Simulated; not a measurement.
What a change of settings does to a run on AgCl

The cell was built from the rocksalt type and relaxed in the same program, and has space group Fm-3m; it needn't be a known or the stable phase.

First run: DFT, r2SCAN, PAW with the program's default frozen-core files, scalar-relativistic.

Command: `dft run input.yaml --threads 1 --pin off --max-ram 2048MiB --backend cpu --events-out ev --progress --plain --runs-dir out` The run took 11 s on 1 thread of Arm Neoverse V1, on a shared host.

```yaml
crystal:
  lattice:
    - [0.0, 2.8052039935, 2.8052039935]
    - [2.8052039935, 0.0, 2.8052039935]
    - [2.8052039935, 2.8052039935, 0.0]
  atoms:
    - { symbol: Ag, position: [0.0, 0.0, 0.0] }
    - { symbol: Cl, position: [0.5, 0.5, 0.5] }
kpoints:
  mp_grid: { grid: [12, 12, 12] }
  band_path:
    path:
      - [0.0, 0.0, 0.0]
      - [0.5, 0.0, 0.5]
      - [0.625, 0.25, 0.625]
      - [0.375, 0.375, 0.75]
      - [0.0, 0.0, 0.0]
      - [0.5, 0.5, 0.5]
      - [0.5, 0.25, 0.75]
      - [0.5, 0.0, 0.5]
    npoints: 5
scf:
  occupations: { method: fermi_dirac, width: 0.08 }
hamiltonian:
  xc: r2scan
  pseudopotentials: { kind: paw }
output:
  forces: true
  stress: true
  eigenvalues: true
  efg: { contact_densities: true }
```

Result: converged; pressure -1.62 GPa; gap on the k mesh 1.48 eV; 7 SCF iterations.

The input is then changed:

```diff
@@ -21,8 +21,9 @@
     npoints: 5
 scf:
-  occupations: { method: fermi_dirac, width: 0.08 }
+  occupations: { method: gaussian, width: 0.2 }
 hamiltonian:
   xc: r2scan
   pseudopotentials: { kind: paw }
+  hubbard: { sites: [{ species: Ag, l: d, u_eff: 3.0 }], double_counting: fll }
 output:
   forces: true
@@ -30,3 +31,7 @@
   eigenvalues: true
   efg: { contact_densities: true }
+  write_density: true
+  write_potential: true
+  elf: true
+  volumetric_format: npy
```

**Question.** What does the second run give?

**Answer.** It converged; pressure -1.18 GPa; gap on the k mesh 2.09 eV; 8 SCF iterations.
